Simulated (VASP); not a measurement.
# Vibrations of AlN at several levels of theory, part 3 of 4

How much do the zone-centre frequencies of AlN depend on the functional? The starting structure is a measured crystal structure from the Crystallography Open Database.

VASP 6.6.1.

Results so far: LDA B1 (2) 732.1 cm⁻¹; LDA at the measured cell B1 (2) 717.8 cm⁻¹.

## (4) Modes with PBEsol

Level of this step: PBEsol; plane waves and PAW (Al, N) (VASP).

PBEsol restores the gradient expansion of exchange and is tuned for the cells of solids. The cell comes from a relaxation at this level, not shown (41.84 Å³).

Input file INCAR:

```
SYSTEM = AlN
PREC = Accurate
ENCUT = 520
EDIFF = 1E-08
NELM = 100
ISMEAR = 0
SIGMA = 0.03
LREAL = .FALSE.
ALGO = Normal
GGA = PS
NBANDS = 14
LORBIT = 11
LWAVE = .FALSE.
LCHARG = .FALSE.
KPAR = 8
IBRION = 8
LEPSILON = .TRUE.
LPEAD = .TRUE.
ISIF = 2
```

Input file POSCAR:

```
AlN
1.0
    3.1136307953      0.0000000000      0.0000000000
   -1.5568153976      2.6964833667      0.0000000000
    0.0000000000      0.0000000000      4.9833823862
Al N
2 2
Direct
    0.6666666667      0.3333333333      0.5015049228
    0.3333333333      0.6666666667      0.0015049228
    0.6666666667      0.3333333333      0.8834950772
    0.3333333333      0.6666666667      0.3834950772
```

Input file KPOINTS:

```
Automatic mesh
0
Gamma
12 12 6
0 0 0
```

Potentials, in the order of the species: Al and N (PBE family, release 64).

Command:

```console
$ mpirun -np 8 vasp_std
```

The program printed:

```text
[banner, memory and clock lines left out]
running    8 mpi-ranks, on    1 nodes
[...]
[... a notice as in an earlier step ...]

|                                                                             |
|               ----> ADVICE to this user running VASP <----                  |
|                                                                             |
|     You enforced a specific xc type in the INCAR file but a different       |
|     [... a line on the potential file left out ...]
|     I HOPE YOU KNOW WHAT YOU ARE DOING!                                     |
|                                                                             |

 LDA part: xc-table for (Slater+PW92), standard interpolation
 POSCAR, INCAR and KPOINTS ok, starting setup
[...]
entering main loop
       N       E                     dE             d eps       ncg     rms          rms(c)
DAV:   1     0.439277196969E+02    0.43928E+02   -0.74758E+03  2128   0.102E+03
DAV:   2    -0.320369640462E+02   -0.75965E+02   -0.69938E+02  2952   0.202E+02
[...]
RMM:  11    -0.238200828443E+00    0.21289E-08   -0.30959E-08 21586   0.295E-05    0.387E-07
 first order change of Fermi-energy   0.11778E-01
 force on displaced ion       3 direction 1 : -15.729   0.000  -0.000
 Born effective charge ion    3 direction 1 :  -2.514  -0.000   0.000
 Linear response progress:
  Degree of freedom:   4/  4
       N       E                     dE             d eps       ncg     rms          rms(c)
RMM:   1    -0.251321319648E+00   -0.25132E+00    0.22941E-01  5538   0.320E+00
RMM:   2    -0.251149949707E+00    0.17137E-03   -0.35354E-03  4450   0.460E-01    0.179E-01
RMM:   3    -0.251393434889E+00   -0.24349E-03   -0.19060E-03  4510   0.239E-01    0.811E-02
RMM:   4    -0.252581389330E+00   -0.11880E-02   -0.89005E-04  4775   0.152E-01    0.222E-02
[...]
RMM:  10    -0.252783467443E+00   -0.15152E-06    0.11089E-08  5366   0.415E-05    0.150E-05
RMM:  11    -0.252783477964E+00   -0.10521E-07   -0.13642E-08  5317   0.308E-05    0.298E-06
RMM:  12    -0.252783483017E+00   -0.50534E-08    0.16499E-08  5013   0.230E-05    0.125E-06
 first order change of Fermi-energy   0.24987E+00
 force on displaced ion       3 direction 3 :   0.000   0.000 -19.484
 Born effective charge ion    3 direction 3 :   0.000   0.000  -2.678
 Born effective charges drift removed
 Linear response finished
```

The job ended after 5.4 min (8 MPI ranks of AMD EPYC 7R43, shared host; peak memory 5.5 GiB; 41 min of CPU time).

OUTCAR, selected parts (step 4):

```text
  Total        0.0015240      0.0015240      0.0011020      0.0000000     -0.0000000     -0.0000000
  in kB        0.0583573      0.0583573      0.0421977      0.0000000     -0.0000000     -0.0000000
  external PRESSURE =       0.0529707 kB  Pullay stress =       0.0000000 kB

 POSITION                                       TOTAL-FORCE (eV/Angst)
 -----------------------------------------------------------------------------------
      1.55682      0.89883      2.49919        -0.000000      0.000000      0.000081
     -0.00000      1.79766      0.00750         0.000000     -0.000000      0.000081
      1.55682      0.89883      4.40279         0.000000      0.000000     -0.000081
     -0.00000      1.79766      1.91110        -0.000000      0.000000     -0.000081
 -----------------------------------------------------------------------------------
    total drift:                               -0.000000      0.000000      0.000586

 MACROSCOPIC STATIC DIELECTRIC TENSOR (including local field effects in DFT)
 ------------------------------------------------------
           4.481115     0.000000     0.000000
           0.000000     4.481115    -0.000000
           0.000000     0.000000     4.711876
 ------------------------------------------------------

 MACROSCOPIC STATIC DIELECTRIC TENSOR IONIC CONTRIBUTION
 ------------------------------------------------------
           3.640857     0.000000     0.000000
           0.000000     3.640857    -0.000000
           0.000000    -0.000000     4.944396
 ------------------------------------------------------

[... 1 part as in an earlier step ...]

[... 1 further part left out ...]
```

With PBEsol the modes are at the top B1 (2) 716.4, E1 665.6 cm⁻¹, at the bottom B1 (1) 542.7, E2 (1) 235.4 cm⁻¹, with 2 more of the listed ones between; the largest shift is -15.9 cm⁻¹, in E1, from LDA.

## (5) Modes with PBE

PBE, the usual starting point, adds the gradient of the density. The cell comes from a relaxation at this level, not shown (42.52 Å³).

Edit INCAR of step 4 so:

```diff
@@ -9,3 +9,3 @@
 ALGO = Normal
-GGA = PS
+GGA = PE
 NBANDS = 14
```

Input file POSCAR:

```
AlN
1.0
    3.1285897446      0.0000000000      0.0000000000
   -1.5642948723      2.7094381969      0.0000000000
    0.0000000000      0.0000000000      5.0161881909
Al N
2 2
Direct
    0.6666666667      0.3333333333      0.5017445138
    0.3333333333      0.6666666667      0.0017445138
    0.6666666667      0.3333333333      0.8832554862
    0.3333333333      0.6666666667      0.3832554862
```

KPOINTS is that of step 4.

Command:

```console
$ mpirun -np 8 vasp_std
```

The program printed:

```text
[banner, memory and clock lines left out]
running    8 mpi-ranks, on    1 nodes
[...]
[... a notice as in an earlier step ...]

 LDA part: xc-table for (Slater+PW92), standard interpolation
 POSCAR, INCAR and KPOINTS ok, starting setup
[...]
entering main loop
       N       E                     dE             d eps       ncg     rms          rms(c)
DAV:   1     0.464694768241E+02    0.46469E+02   -0.73668E+03  2128   0.102E+03
DAV:   2    -0.305176079651E+02   -0.76987E+02   -0.69990E+02  2948   0.203E+02
DAV:   3    -0.344331248388E+02   -0.39155E+01   -0.38966E+01  2866   0.481E+01
DAV:   4    -0.344616479801E+02   -0.28523E-01   -0.28517E-01  2338   0.471E+00
[...]
DAV:  14    -0.297805357278E+02    0.34020E-07   -0.48314E-07  2596   0.618E-03    0.157E-03
DAV:  15    -0.297805357655E+02   -0.37692E-07   -0.68004E-08  2860   0.202E-03    0.313E-04
DAV:  16    -0.297805357584E+02    0.70743E-08   -0.25290E-09  1520   0.446E-04
   1 F= -.29780536E+02 E0= -.29780536E+02  d E =-.102908E-18
[...]
RMM:  11    -0.239243035168E+00    0.19971E-08   -0.24443E-08 22124   0.232E-05    0.363E-07
 first order change of Fermi-energy   0.19271E+00
 force on displaced ion       3 direction 1 : -15.019   0.000  -0.000
 Born effective charge ion    3 direction 1 :  -2.520  -0.000  -0.000
 Linear response progress:
  Degree of freedom:   4/  4
       N       E                     dE             d eps       ncg     rms          rms(c)
RMM:   1    -0.251659829420E+00   -0.25166E+00    0.23853E-01  5536   0.324E+00
RMM:   2    -0.251678620395E+00   -0.18791E-04   -0.35367E-03  4435   0.458E-01    0.180E-01
RMM:   3    -0.252039374964E+00   -0.36075E-03   -0.18786E-03  4467   0.239E-01    0.824E-02
RMM:   4    -0.253355562086E+00   -0.13162E-02   -0.91897E-04  4738   0.156E-01    0.233E-02
[...]
RMM:  10    -0.253596761600E+00   -0.25963E-06   -0.43753E-08  5348   0.592E-05    0.129E-05
RMM:  11    -0.253596775895E+00   -0.14295E-07   -0.31989E-08  5225   0.457E-05    0.310E-06
RMM:  12    -0.253596780029E+00   -0.41335E-08   -0.40043E-08  5266   0.266E-05    0.119E-06
 first order change of Fermi-energy   0.27646E+00
 force on displaced ion       3 direction 3 :  -0.000  -0.000 -18.935
 Born effective charge ion    3 direction 3 :   0.000   0.000  -2.679
 Born effective charges drift removed
 Linear response finished
```

Wall time 3.4 min (8 MPI ranks); peak memory 5.5 GiB; 26 min of CPU time.

From OUTCAR (step 5):

```text
  Total        0.0016012      0.0016012      0.0015093      0.0000000      0.0000000      0.0000000
  in kB        0.0603347      0.0603347      0.0568692      0.0000000      0.0000000      0.0000000
  external PRESSURE =       0.0591796 kB  Pullay stress =       0.0000000 kB

 POSITION                                       TOTAL-FORCE (eV/Angst)
 -----------------------------------------------------------------------------------
      1.56429      0.90315      2.51684         0.000000     -0.000000     -0.000018
     -0.00000      1.80629      0.00875        -0.000000      0.000000     -0.000018
      1.56429      0.90315      4.43058        -0.000000     -0.000000      0.000018
     -0.00000      1.80629      1.92248        -0.000000      0.000000      0.000018
 -----------------------------------------------------------------------------------
    total drift:                               -0.000000      0.000000      0.000691

 MACROSCOPIC STATIC DIELECTRIC TENSOR (including local field effects in DFT)
 ------------------------------------------------------
           4.463928     0.000000     0.000000
           0.000000     4.463928     0.000000
           0.000000     0.000000     4.684457
 ------------------------------------------------------

 MACROSCOPIC STATIC DIELECTRIC TENSOR IONIC CONTRIBUTION
 ------------------------------------------------------
           3.775183     0.000000    -0.000000
           0.000000     3.775183    -0.000000
          -0.000000    -0.000000     5.083404
 ------------------------------------------------------

[... 1 part as in an earlier step ...]

[... 1 further part left out ...]
```

With PBE the modes are at the top B1 (2) 708.6, E1 649.8 cm⁻¹, at the bottom B1 (1) 536.2, E2 (1) 237.1 cm⁻¹, with 2 more of the listed ones between; the largest shift is -33.1 cm⁻¹, in E2 (2), from LDA.

## (6) Modes with PBEsol + D3(BJ)

D3 with Becke-Johnson damping keeps a finite attraction at short range. The cell comes from a relaxation at this level, not shown (41.12 Å³).

Input file INCAR:

```
SYSTEM = AlN
PREC = Accurate
ENCUT = 520
EDIFF = 1E-08
NELM = 100
ISMEAR = 0
SIGMA = 0.03
LREAL = .FALSE.
ALGO = Normal
GGA = PS
IVDW = 12
NBANDS = 14
LORBIT = 11
LWAVE = .FALSE.
LCHARG = .FALSE.
KPAR = 8
IBRION = 6
NFREE = 2
POTIM = 0.015
NSW = 1
ISIF = 2
```

Input file POSCAR:

```
AlN
1.0
    3.0970929184      0.0000000000      0.0000000000
   -1.5485464592      2.6821611453      0.0000000000
    0.0000000000      0.0000000000      4.9500981329
Al N
2 2
Direct
    0.6666666667      0.3333333333      0.5013097300
    0.3333333333      0.6666666667      0.0013097300
    0.6666666667      0.3333333333      0.8836902700
    0.3333333333      0.6666666667      0.3836902700
```

KPOINTS is that of step 5.

Command:

```console
$ mpirun -np 8 vasp_std
```

The program printed:

```text
[banner, memory and clock lines left out]
running    8 mpi-ranks, on    1 nodes
[...]
[... a notice as in an earlier step ...]

 [... a notice as in an earlier step ...]

 LDA part: xc-table for (Slater+PW92), standard interpolation
 POSCAR, INCAR and KPOINTS ok, starting setup
[...]
entering main loop
       N       E                     dE             d eps       ncg     rms          rms(c)
DAV:   1     0.429057580057E+02    0.42906E+02   -0.74777E+03  2128   0.102E+03
DAV:   2    -0.321474370068E+02   -0.75053E+02   -0.68865E+02  2918   0.203E+02
DAV:   3    -0.357937993867E+02   -0.36464E+01   -0.36325E+01  2842   0.474E+01
DAV:   4    -0.358187877555E+02   -0.24988E-01   -0.24985E-01  2386   0.447E+00
[...]
DAV:  14    -0.313039868206E+02    0.23953E-07   -0.23037E-07  2638   0.409E-03    0.139E-03
DAV:  15    -0.313039868491E+02   -0.28510E-07   -0.16665E-08  2268   0.105E-03    0.126E-04
DAV:  16    -0.313039868498E+02   -0.70020E-09   -0.78115E-10  1466   0.332E-04
   1 F= -.32221658E+02 E0= -.32221658E+02  d E =-.153892E-24
[... from here on, the cycles between the ionic steps are left out ...]
   2 F= -.32219802E+02 E0= -.32219802E+02  d E =-.204133E-24
   3 F= -.32219802E+02 E0= -.32219802E+02  d E =-.127859E-23
   4 F= -.32219170E+02 E0= -.32219170E+02  d E =-.379567E-13
   5 F= -.32219269E+02 E0= -.32219269E+02  d E =-.143674E-19
   6 F= -.32219797E+02 E0= -.32219797E+02  d E =-.244302E-19
   7 F= -.32219797E+02 E0= -.32219797E+02  d E =-.366468E-20
   8 F= -.32219420E+02 E0= -.32219420E+02  d E =-.113992E-19
   9 F= -.32219336E+02 E0= -.32219336E+02  d E =-.327243E-13
 Finite differences progress:
  Degree of freedom:   4/  4
  Displacement:        2/  2
  Total:               8/  8
```

Run time: 2.3 min. Hardware: 8 MPI ranks; peak memory 3.7 GiB; 18 min of CPU time.

From OUTCAR (step 6):

```text
 Edisp (eV)   -0.91767

 Edisp (eV)   -0.91767

  Total      -0.09194    -0.09194     0.21230     0.00000     0.00000     0.00000
  in kB      -3.58235    -3.58235     8.27203     0.00000     0.00000     0.00000
  external pressure =        0.37 kB  Pullay stress =        0.00 kB

 POSITION                                       TOTAL-FORCE (eV/Angst)
 -----------------------------------------------------------------------------------
      1.54855      0.89405      2.48153        -0.000000      0.000000     -0.111645
     -0.00000      1.78811      0.00648        -0.000000     -0.000000     -0.094519
      1.54855      0.89405      4.35935        -0.000000     -0.000000      0.312532
     -0.00000      1.78811      1.89930         0.000000      0.000000     -0.106368
 -----------------------------------------------------------------------------------
    total drift:                                0.000000      0.000000     -0.000516

  FREE ENERGIE OF THE ION-ELECTRON SYSTEM (eV)
  ---------------------------------------------------
  free  energy   TOTEN  =       -32.2193356518 eV

  energy  without entropy=      -32.2193356518  energy(sigma->0) =      -32.21933565

[... 1 part as in an earlier step ...]

[... 2 further parts left out ...]
[key lines of the parts left out:]
E-fermi :   6.3414
```

The last energy, forces and stress in OUTCAR belong to the last displaced cell, not to that of POSCAR.

With PBEsol + D3(BJ) the modes are at the top B1 (2) 729.8, E1 683.0 cm⁻¹, at the bottom B1 (1) 551.3, E2 (1) 235.5 cm⁻¹, with 2 more of the listed ones between; the largest shift is -3.7 cm⁻¹, in E2 (1), from LDA.

## (7) Modes with r2SCAN

r2SCAN adds the kinetic-energy density, costs more than a GGA and is run with LASPH. The cell comes from a relaxation at this level, not shown (41.54 Å³).

Edit INCAR of step 6 so:

```diff
@@ -9,4 +9,4 @@
 ALGO = Normal
-GGA = PS
-IVDW = 12
+METAGGA = R2SCAN
+LASPH = .TRUE.
 NBANDS = 14
```

Input file POSCAR:

```
AlN
1.0
    3.1049924230      0.0000000000      0.0000000000
   -1.5524962115      2.6890023169      0.0000000000
    0.0000000000      0.0000000000      4.9750962546
Al N
2 2
Direct
    0.6666666667      0.3333333333      0.5016920204
    0.3333333333      0.6666666667      0.0016920204
    0.6666666667      0.3333333333      0.8833079796
    0.3333333333      0.6666666667      0.3833079796
```

KPOINTS is that of step 6.

Command:

```console
$ mpirun -np 8 vasp_std
```

The program printed:

```text
[banner, memory and clock lines left out]
running    8 mpi-ranks, on    1 nodes
[...]
[... a notice as in an earlier step ...]

 [... a notice as in an earlier step ...]

 LDA part: xc-table for (None), standard interpolation
 POSCAR, INCAR and KPOINTS ok, starting setup
[...]
entering main loop
       N       E                     dE             d eps       ncg     rms          rms(c)
DAV:   1     0.352560578785E+02    0.35256E+02   -0.77199E+03  2128   0.106E+03
DAV:   2    -0.432388275726E+02   -0.78495E+02   -0.72624E+02  2912   0.213E+02
DAV:   3    -0.470927354419E+02   -0.38539E+01   -0.38393E+01  2848   0.496E+01
DAV:   4    -0.471208197781E+02   -0.28084E-01   -0.28079E-01  2404   0.486E+00
[...]
DAV:  14    -0.384562919535E+02    0.12055E-05   -0.24169E-07  2482   0.453E-03    0.156E-03
DAV:  15    -0.384562919916E+02   -0.38141E-07   -0.15909E-08  2294   0.103E-03    0.425E-04
DAV:  16    -0.384562919959E+02   -0.42617E-08   -0.12017E-09  1478   0.401E-04
   1 F= -.38456292E+02 E0= -.38456292E+02  d E =-.881697E-20
[... from here on, the cycles between the ionic steps are left out ...]
   2 F= -.38454436E+02 E0= -.38454436E+02  d E =-.293280E-19
   3 F= -.38454436E+02 E0= -.38454436E+02  d E =-.309971E-19
   4 F= -.38453794E+02 E0= -.38453794E+02  d E =-.759293E-24
   5 F= -.38453924E+02 E0= -.38453924E+02  d E =-.143099E-14
   6 F= -.38454424E+02 E0= -.38454424E+02  d E =-.169086E-17
   7 F= -.38454424E+02 E0= -.38454424E+02  d E =-.909688E-18
   8 F= -.38454016E+02 E0= -.38454016E+02  d E =-.355525E-15
   9 F= -.38453885E+02 E0= -.38453885E+02  d E =-.180891E-24
 Finite differences progress:
  Degree of freedom:   4/  4
  Displacement:        2/  2
  Total:               8/  8
```

It took 10 min on 8 MPI ranks; peak memory 3.7 GiB.

Parts of OUTCAR (step 7):

```text
  Total       -0.0876913     -0.0876913      0.1981466      0.0000000     -0.0000000      0.0000000
  in kB       -3.3823130     -3.3823130      7.6426493      0.0000000     -0.0000000      0.0000000
  external PRESSURE =       0.2926744 kB  Pullay stress =       0.0000000 kB

 POSITION                                       TOTAL-FORCE (eV/Angst)
 -----------------------------------------------------------------------------------
      1.55250      0.89633      2.49597         0.000000      0.000000     -0.107464
     -0.00000      1.79267      0.00842        -0.000000     -0.000000     -0.104399
      1.55250      0.89633      4.37954         0.000000     -0.000000      0.322792
     -0.00000      1.79267      1.90699         0.000000     -0.000000     -0.110929
 -----------------------------------------------------------------------------------
    total drift:                                0.000000     -0.000000     -0.005753

  FREE ENERGIE OF THE ION-ELECTRON SYSTEM (eV)
  ---------------------------------------------------
  free  energy   TOTEN  =       -38.4538853637 eV

  energy  without entropy=      -38.4538853637  energy(sigma->0) =      -38.45388536

[... 1 part as in an earlier step ...]

[... 2 further parts left out ...]
[key lines of the parts left out:]
E-fermi :   6.1143
```

With r2SCAN the modes are at the top B1 (2) 742.7, E1 682.2 cm⁻¹, at the bottom B1 (1) 555.5, E2 (1) 250.0 cm⁻¹, with 2 more of the listed ones between; the largest shift is +10.8 cm⁻¹, in E2 (1), from LDA.

[end of part 3 of 4]

[Lines on the potential files, build, host, timing and source positions are cut from VASP's logs without a mark.]

[Logs are printed without paths, hosts, clocks, repeated set-up lines and the standing remarks that a program may print on its own settings, such as how far it seeks lower states.]

[Hosts, paths, dates, database ids (printed as entryN), source tags and the programs' standing remarks are cut or masked in the printed files.]
